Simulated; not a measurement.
Calculation for hcp Ti (10-10), 6 layers: DFT, PBEsol, all-electron LAPW, scalar-relativistic. This run: V in place of Ti in the outer layer.

The slab is cut from a bulk crystal relaxed on PAW files (its atoms may have been relaxed since).

Command: `dft run input.yaml --threads 2 --pin off --max-ram 4096MiB --backend cpu --events-out ev --progress --plain --runs-dir out` It took 2.7 min on 2 threads of Arm Neoverse V2, on a shared host, peak memory 0.96 GiB.

```yaml
crystal:
  lattice:
    - [2.9012772668, 0.0, 0.0]
    - [0.0, 4.5933578522, 0.0]
    - [0.0, 0.0, 21.8627]
  atoms:
    - { symbol: V, position: [0.75, 0.75, 0.3699501108] }
    - { symbol: Ti, position: [0.25, 0.25, 0.4082269824] }
    - { symbol: Ti, position: [0.25, 0.75, 0.4790424738] }
    - { symbol: Ti, position: [0.75, 0.25, 0.5209575266] }
    - { symbol: Ti, position: [0.75, 0.75, 0.5917730176] }
    - { symbol: Ti, position: [0.25, 0.25, 0.6300498888] }
kpoints:
  mp_grid: { grid: [13, 8, 1] }
scf:
  occupations: { method: fermi_dirac, width: 0.1 }
hamiltonian:
  xc: pbesol
  pseudopotentials: { kind: all_electron, lapw: { basis_error: 0.001 } }
output:
  forces: true
  stress: true
  eigenvalues: true
efield:
  axis: 3
  amplitude: 0
  dipole_correction: true
```

Output:

```
LAPW: plane waves up to 7.598 Å⁻¹, error target 1.0e-3 eV per atom; small_component_spin mean_spin; Ti in spheres of 1.385 Å, 12 of its electrons in bands, Dirac shells []; V in spheres of 1.404 Å, 13 of its electrons in bands, Dirac shells [] (how accurate: hamiltonian.pseudopotentials.lapw.basis_error, Limitations)
Engine: dft
Pseudopotentials: kind: all_electron
Pseudopotential: V, LAPW, valence charge 13, lapw/all_electron/scalar/gaussian/V, Koelling and Harmon's equation, gaussian nucleus
Pseudopotential: Ti, LAPW, valence charge 12, lapw/all_electron/scalar/gaussian/Ti, Koelling and Harmon's equation, gaussian nucleus
Functional definition: PBEsol
  exchange = pbesol_x
  correlation = pbesol_c
Crystal: 6 atoms, lattice volume = 291.356 Å³
Basis set: ecut = 219.95041022792626 eV, 2177 PW (Γ), exchange–correlation at level 2
Bands: 44, of which v1, the nominal top of the filled ones, is band 37 counted from 1 (36 counted from 0)
Symmetry: 4 space group operations
Space group: Pmm2 (ITA 25), of the structure as read, at distance tolerance 6.6e-5 Å
k-points: 35 of 104
Non-local potential: V, projectors of the file, none
Non-local potential: Ti, projectors of the file, none
Initial density: superposition of atomic densities (neutral atoms: chi_scale 0, normalization atom)
Initial wavefunctions: plane waves of lowest kinetic energy (no species holds an atomic orbital)
Functional: x = pbesol(κ = 0.804, μ = 0.12345679012345678), c = pbesol(β = 0.046)
SCF iter   1: F=—  HF=-141844.470099 eV  |F-HF|=—  |Δ(HF+E_count)|=         —  Δρ=4.34e-2  dr2=8.20e1  ethr=1.00e-1  p=0.000 e·Å  D=1.49e-6 V/Å  ΔV_dip=-0.00 eV  dr2_dipole=5.21e-1  V_vac-E_F(+/−)=8.22/8.22 eV  ⟨swp⟩=3.0  Hψ=7955  notcnv=0
efield: sawtooth ramp at fractional position 0.9500 (placed from the atoms, in the widest stretch of the axis that holds none; the zero of the levels goes with the place), width 0.1000; the density the first Hamiltonian is built on has a dipole p = 0.000 e·Å; the dipole correction subtracts the counter field D = 1.39e-6 V/Å, which shifts the + side's vacuum level by -0.00 eV against the − side's; the planar-averaged density in the ramp window peaks in size at 1.7e-6 e/Å³
preconditioner: auto → LDOS  [metal: Δε(μ)=0.015 eV  Ē_g=2.667 eV  σ=0.100 eV  W_gap=0.04  n_scr=38 (ndim 8)  ℏωp=10.9 eV  f_vac=0.557  D(μ)=9.23/eV (n_scr^D=56)  β→1.0]
SCF iter   2: F=—  HF=-141843.828492 eV  |F-HF|=—  |Δ(HF+E_count)|=   6.42e-1  Δρ=4.92e-2  dr2=9.95e1  ethr=1.00e-1  p=0.031 e·Å  D=1.93e-2 V/Å  ΔV_dip=-0.42 eV  dr2_dipole=1.63e0  V_vac-E_F(+/−)=0.84/1.26 eV  ⟨swp⟩=3.9  Hψ=5944  notcnv=0
iter 3 solved again at ethr=2.60e-3 eV; its pass at ethr=1.00e-1 eV (dr2=1.90e0 eV) is discarded
SCF iter   3: F=—  HF=-141838.602652 eV  |F-HF|=—  |Δ(HF+E_count)|=    5.23e0  Δρ=1.05e-2  dr2=1.87e0  ethr=2.60e-3  p=0.010 e·Å  D=6.32e-3 V/Å  ΔV_dip=-0.14 eV  dr2_dipole=2.35e-2  V_vac-E_F(+/−)=4.02/4.16 eV  ⟨swp⟩=2.1  Hψ=17723  notcnv=0
automatic band count: the SCF goes on with 51 bands, as 44 were too few: the levels above may hold too much charge
SCF iter   4: F=—  HF=-141838.518485 eV  |F-HF|=—  |Δ(HF+E_count)|=         —  Δρ=3.20e-3  dr2=1.08e-1  ethr=2.56e-3  p=0.016 e·Å  D=9.71e-3 V/Å  ΔV_dip=-0.21 eV  dr2_dipole=4.05e-3  V_vac-E_F(+/−)=4.33/4.54 eV  ⟨swp⟩=2.1  Hψ=5848  notcnv=0
the basis was enlarged: its passes take 1.3 MiB over the memory plan, 2 of 2 planned eigensolver slots
SCF iter   5: F=—  HF=-141838.508995 eV  |F-HF|=—  |Δ(HF+E_count)|=   9.49e-3  Δρ=1.63e-3  dr2=4.12e-2  ethr=1.49e-4  p=0.018 e·Å  D=1.14e-2 V/Å  ΔV_dip=-0.25 eV  dr2_dipole=1.41e-2  V_vac-E_F(+/−)=4.14/4.39 eV  ⟨swp⟩=2.0  Hψ=5583  notcnv=0
SCF iter   6: F=—  HF=-141838.507849 eV  |F-HF|=—  |Δ(HF+E_count)|=   1.15e-3  Δρ=5.65e-4  dr2=6.35e-3  ethr=5.64e-5  p=0.020 e·Å  D=1.24e-2 V/Å  ΔV_dip=-0.27 eV  dr2_dipole=1.36e-3  V_vac-E_F(+/−)=4.06/4.33 eV  ⟨swp⟩=2.0  Hψ=5579  notcnv=0
SCF iter   7: F=—  HF=-141838.507893 eV  |F-HF|=—  |Δ(HF+E_count)|=   4.34e-5  Δρ=2.59e-4  dr2=1.32e-3  ethr=8.70e-6  p=0.021 e·Å  D=1.30e-2 V/Å  ΔV_dip=-0.28 eV  dr2_dipole=2.61e-4  V_vac-E_F(+/−)=4.00/4.29 eV  ⟨swp⟩=2.1  Hψ=5582  notcnv=0
SCF iter   8: F=—  HF=-141838.507940 eV  |F-HF|=—  |Δ(HF+E_count)|=   4.68e-5  Δρ=1.12e-4  dr2=7.25e-5  ethr=1.81e-6  p=0.022 e·Å  D=1.35e-2 V/Å  ΔV_dip=-0.30 eV  dr2_dipole=5.14e-6  V_vac-E_F(+/−)=3.95/4.25 eV  ⟨swp⟩=3.0  Hψ=5884  notcnv=0
SCF iter   9: F=—  HF=-141838.507974 eV  |F-HF|=—  |Δ(HF+E_count)|=   3.43e-5  Δρ=4.06e-5  dr2=3.27e-5  ethr=9.93e-8  p=0.022 e·Å  D=1.37e-2 V/Å  ΔV_dip=-0.30 eV  dr2_dipole=9.76e-6  V_vac-E_F(+/−)=3.94/4.24 eV  ⟨swp⟩=3.0  Hψ=6235  notcnv=0
SCF iter  10: F=—  HF=-141838.507976 eV  |F-HF|=—  |Δ(HF+E_count)|=   2.15e-6  Δρ=1.18e-5  dr2=6.09e-7  ethr=4.47e-8  p=0.022 e·Å  D=1.37e-2 V/Å  ΔV_dip=-0.30 eV  dr2_dipole=2.13e-11  V_vac-E_F(+/−)=3.93/4.23 eV  ⟨swp⟩=2.2  Hψ=5592  notcnv=0
SCF iter  11: F=—  HF=-141838.507977 eV  |F-HF|=—  |Δ(HF+E_count)|=   6.07e-7  Δρ=4.13e-6  dr2=1.21e-7  ethr=8.34e-10  p=0.022 e·Å  D=1.37e-2 V/Å  ΔV_dip=-0.30 eV  dr2_dipole=1.21e-8  V_vac-E_F(+/−)=3.93/4.23 eV  ⟨swp⟩=3.3  Hψ=6235  notcnv=0
SCF iter  12: F=-141838.507977 eV  HF=-141838.507977 eV  |F-HF|=1.01e-8  |Δ(HF+E_count)|=   1.36e-7  Δρ=1.92e-6  dr2=2.32e-8  ethr=1.66e-10  p=0.022 e·Å  D=1.37e-2 V/Å  ΔV_dip=-0.30 eV  dr2_dipole=2.48e-12  V_vac-E_F(+/−)=3.93/4.23 eV  ⟨swp⟩=3.0  Hψ=5908  notcnv=0
SCF 1 converged in 12 iterations: F = -141838.507977 eV  dr2 = 2.32e-8
SCF converged after 12 iterations
Free energy (F): -141838.507977 eV
Harris-Foulkes:  -141838.507977 eV  (|F-HF|=1.01e-8)
Internal energy: -141838.129780 eV  (E = F + TS)
E sigma→0 (E₀):  -141838.318878 eV
Entropy (-TS):   -0.378197 eV (-63.033 meV/atom)
Fermi energy:    2.316905 eV
Dipole field:    D = 0.013741 V/Å  (p = 0.022124 e·Å, saw-weighted, corrected)
Work function:   Φ+ = 3.9329 eV   Φ− = 4.2333 eV
Levels:          The Fermi level and band energies are counted from a zero that moves with the ramp; work functions are not
--- Per-component energies (eV) ---
  E_band       = -1773.168577
  E_kinetic    = 143203.829499
  E_xc         = -6812.513481
  E_efield     = 0.000152  (sawtooth field / dipole correction)
  E_electrostatic = -278229.445949  (all electrons and nuclei)
  E_smearing   = -0.378197  (= −TS)
  E_closure    = 0.000000  (closes the sum)
  E_atoms      = -141797.701976  (free atoms, spherical and without spin; not in F)
  Σ components = -141838.507977   (vs F -141838.507977, Δ=0.00e0)
  Basis errors (estimates in eV, not in F): energy 3.2e-4 per atom: plane waves 2.8e-4 (1.6e-4 summed), levels above the bands 6.3e-12, relativity 1.1e-8, radial functions 3.9e-5, core shells 9.0e-8; eigenvalues (radial functions only) 6.7e-7; not estimated: angular momenta, meshes, grids; target (lapw.basis_error) 1.0e-3; muffin-tin radii Ti 1.385 Å, V 1.404 Å
--- Forces (eV/Å), atoms counted from 1 ---
  atom   1  V      0.00000000     0.00000000     1.14542052
  atom   2  Ti     0.00000000     0.00000000    -0.70069672
  atom   3  Ti     0.00000000     0.00000000    -0.52955185
  atom   4  Ti     0.00000000     0.00000000     0.12950884
  atom   5  Ti     0.00000000     0.00000000    -0.02864349
  atom   6  Ti     0.00000000     0.00000000    -0.01605666
  max |Σ_I F_I| component: 1.94e-5 eV/Å
--- Stress (GPa, compression-positive) ---
       -3.125473       0.000000       0.000000
        0.000000      -1.896426       0.000000
        0.000000       0.000000      -0.907859
  P = ⅓ Tr σ = -1.9766 GPa (-19.766 kbar)
--- Band table (eV; the first three rows and the last of 35) ---
  k-point 0: bands = ["-61.5981", "-54.3522", "-54.1827", "-54.0895", "-54.0211", "-53.9748", "-35.6921", "-35.5024", "-35.3595", "-30.9375", "-30.9247", "-30.7608", "-30.6407", "-30.5237", "-30.4878", "-30.4647", "-30.3785", "-30.3294", "-30.2773", "-30.2685", "-30.2101", "-30.2066", "-30.1194", "-30.1076", "-3.4495", "-2.1060", "-0.6686", "-0.0820", "0.1820", "0.6027", "0.7341", "1.6308", "1.8499", "1.8837", "2.2806", "2.3842", "2.7500", "2.7570", "2.7857", "3.0721", "3.1220", "3.2201", "3.2392", "3.4070", "3.4808", "3.4890", "3.6020", "3.7299", "3.8163", "4.1963", "4.2261"]
  k-point 1: bands = ["-61.5981", "-54.3506", "-54.1802", "-54.0887", "-54.0224", "-53.9786", "-35.6923", "-35.5015", "-35.3594", "-30.9557", "-30.8901", "-30.7596", "-30.6422", "-30.5657", "-30.4599", "-30.4406", "-30.3774", "-30.3207", "-30.3005", "-30.2697", "-30.2105", "-30.1932", "-30.1419", "-30.1123", "-3.3176", "-1.9984", "-0.6577", "-0.1242", "0.2012", "0.5018", "0.8832", "1.5013", "1.6881", "1.8939", "2.3334", "2.4402", "2.7251", "2.8071", "2.9759", "3.0223", "3.0382", "3.1638", "3.1696", "3.2853", "3.4287", "3.4525", "3.6924", "3.7924", "3.9011", "4.1958", "4.2173"]
  k-point 2: bands = ["-61.5980", "-54.3466", "-54.1740", "-54.0863", "-54.0256", "-53.9885", "-35.6927", "-35.4995", "-35.3592", "-30.9734", "-30.8232", "-30.7569", "-30.6678", "-30.5833", "-30.4475", "-30.3964", "-30.3748", "-30.3431", "-30.2920", "-30.2748", "-30.2086", "-30.1982", "-30.1819", "-30.1252", "-2.9345", "-1.6878", "-0.6043", "-0.3445", "0.1940", "0.3079", "1.1417", "1.3230", "1.4735", "1.9702", "2.3349", "2.5702", "2.6358", "2.7065", "2.8437", "2.8596", "3.0091", "3.1198", "3.1849", "3.3034", "3.4241", "3.4349", "3.6539", "3.7694", "3.8882", "4.2565", "4.3212"]
  k-point 34: bands = ["-61.5753", "-54.2954", "-54.1183", "-54.0168", "-54.0094", "-53.9699", "-35.6690", "-35.5785", "-35.4771", "-30.9270", "-30.8962", "-30.8502", "-30.7550", "-30.7369", "-30.7206", "-30.5895", "-30.4508", "-30.3903", "-30.3765", "-30.3507", "-30.2730", "-30.2676", "-30.2307", "-30.2285", "-0.1586", "-0.1584", "-0.0188", "0.0515", "0.5979", "0.6011", "1.3207", "1.4675", "1.5438", "1.5580", "1.9049", "1.9196", "2.3988", "2.6398", "2.7919", "2.8566", "3.1118", "3.3364", "3.6836", "3.7370", "4.0761", "4.1197", "4.3530", "4.4872", "4.6026", "4.8202", "4.8377"]
```

Next run (V in place of Ti in the middle layer), as changes to the input before:

```diff
   atoms:
-    - { symbol: V, position: [0.75, 0.75, 0.3699501108] }
+    - { symbol: Ti, position: [0.75, 0.75, 0.3699501108] }
-    - { symbol: Ti, position: [0.25, 0.75, 0.4790424738] }
+    - { symbol: V, position: [0.25, 0.75, 0.4790424738] }
```

Command: `dft run input.yaml --threads 2 --pin off --max-ram 4096MiB --backend cpu --events-out ev --progress --plain --runs-dir out` It took 2.5 min on 2 threads of Arm Neoverse V2, with other jobs on the host, peak memory 0.9 GiB.

Results part of the output:

```
SCF 1 converged in 11 iterations: F = -141838.825411 eV  dr2 = 4.05e-8
SCF converged after 11 iterations
Free energy (F): -141838.825411 eV
Harris-Foulkes:  -141838.825411 eV  (|F-HF|=1.19e-7)
Internal energy: -141838.434634 eV  (E = F + TS)
E sigma→0 (E₀):  -141838.630022 eV
Entropy (-TS):   -0.390777 eV (-65.129 meV/atom)
Fermi energy:    2.415186 eV
Dipole field:    D = 0.000762 V/Å  (p = 0.001227 e·Å, saw-weighted, corrected)
Work function:   Φ+ = 3.9392 eV   Φ− = 3.9559 eV
Levels:          The Fermi level and band energies are counted from a zero that moves with the ramp; work functions are not
--- Per-component energies (eV) ---
  E_band       = -1768.745533
  E_kinetic    = 143201.216052
  E_xc         = -6812.031688
  E_efield     = 0.000001  (sawtooth field / dipole correction)
  E_electrostatic = -278227.618998  (all electrons and nuclei)
  E_smearing   = -0.390777  (= −TS)
[... lines left out ...]
--- Forces (eV/Å), atoms counted from 1 ---
  atom   1  Ti     0.00000000     0.00000000     0.81159945
  atom   2  Ti     0.00000000     0.00000000     0.15109112
  atom   3  V      0.00000000     0.00000000    -0.31142468
  atom   4  Ti     0.00000000     0.00000000    -0.23898093
  atom   5  Ti     0.00000000     0.00000000    -0.40028176
  atom   6  Ti     0.00000000     0.00000000    -0.01193007
  max |Σ_I F_I| component: 7.31e-5 eV/Å
--- Stress (GPa, compression-positive) ---
       -3.341031       0.000000       0.000000
        0.000000      -2.330759       0.000000
        0.000000       0.000000      -1.876615
  P = ⅓ Tr σ = -2.5161 GPa (-25.161 kbar)
--- Band table (eV; the first three rows and the last of 35) ---
  k-point 0: bands = ["-61.4515", "-54.2637", "-54.2357", "-54.0240", "-53.9858", "-53.9492", "-35.4253", "-35.4067", "-35.2571", "-30.8272", "-30.8042", "-30.7776", "-30.7482", "-30.4729", "-30.4208", "-30.3820", "-30.3650", "-30.3590", "-30.1932", "-30.1899", "-30.1760", "-30.1654", "-30.1263", "-30.1069", "-3.4135", "-1.9948", "-0.6106", "-0.0217", "0.2301", "0.7032", "0.7676", "1.7308", "1.8707", "1.9187", "2.3543", "2.5096", "2.7365", "2.7542", "2.8642", "3.0399", "3.3274", "3.3588", "3.4472", "3.4607", "3.5918", "3.6031", "3.6601", "3.7651", "3.8691", "4.0828", "4.4476"]
  k-point 1: bands = ["-61.4515", "-54.2622", "-54.2336", "-54.0235", "-53.9880", "-53.9513", "-35.4245", "-35.4072", "-35.2571", "-30.8524", "-30.7806", "-30.7609", "-30.7333", "-30.4812", "-30.4523", "-30.3777", "-30.3539", "-30.3246", "-30.2124", "-30.1938", "-30.1825", "-30.1705", "-30.1335", "-30.1077", "-3.2835", "-1.8856", "-0.5973", "-0.0679", "0.2509", "0.5893", "0.9363", "1.5697", "1.7344", "1.9156", "2.4353", "2.5074", "2.8189", "2.8445", "2.9461", "2.9871", "3.0721", "3.3276", "3.3598", "3.4898", "3.5727", "3.6100", "3.7044", "3.8022", "3.9113", "4.2764", "4.4352"]
  k-point 2: bands = ["-61.4515", "-54.2586", "-54.2284", "-54.0216", "-53.9941", "-53.9565", "-35.4224", "-35.4083", "-35.2569", "-30.8711", "-30.7818", "-30.7013", "-30.6939", "-30.5211", "-30.4552", "-30.3662", "-30.3404", "-30.2884", "-30.2447", "-30.2214", "-30.2043", "-30.1844", "-30.1403", "-30.1095", "-2.9056", "-1.5715", "-0.5423", "-0.2996", "0.2530", "0.4074", "1.2029", "1.3294", "1.5630", "1.9856", "2.4163", "2.5778", "2.7387", "2.8819", "2.8891", "2.9463", "3.0110", "3.1278", "3.2691", "3.4244", "3.5481", "3.6447", "3.6937", "3.7752", "4.1166", "4.4067", "4.5161"]
  k-point 34: bands = ["-61.4287", "-54.2113", "-54.1737", "-53.9656", "-53.9526", "-53.9452", "-35.4754", "-35.3987", "-35.3833", "-30.8399", "-30.7888", "-30.7665", "-30.7649", "-30.7454", "-30.7110", "-30.4825", "-30.4784", "-30.4092", "-30.3474", "-30.3037", "-30.2497", "-30.2434", "-30.2046", "-30.1872", "-0.1793", "-0.0795", "0.1128", "0.1258", "0.6941", "0.7004", "1.4238", "1.4658", "1.5211", "1.6332", "1.9081", "2.0377", "2.6770", "2.6783", "2.9584", "2.9704", "3.4190", "3.4426", "3.5596", "3.9177", "4.1056", "4.2768", "4.3444", "4.3855", "4.7753", "4.8396", "5.1893"]
```
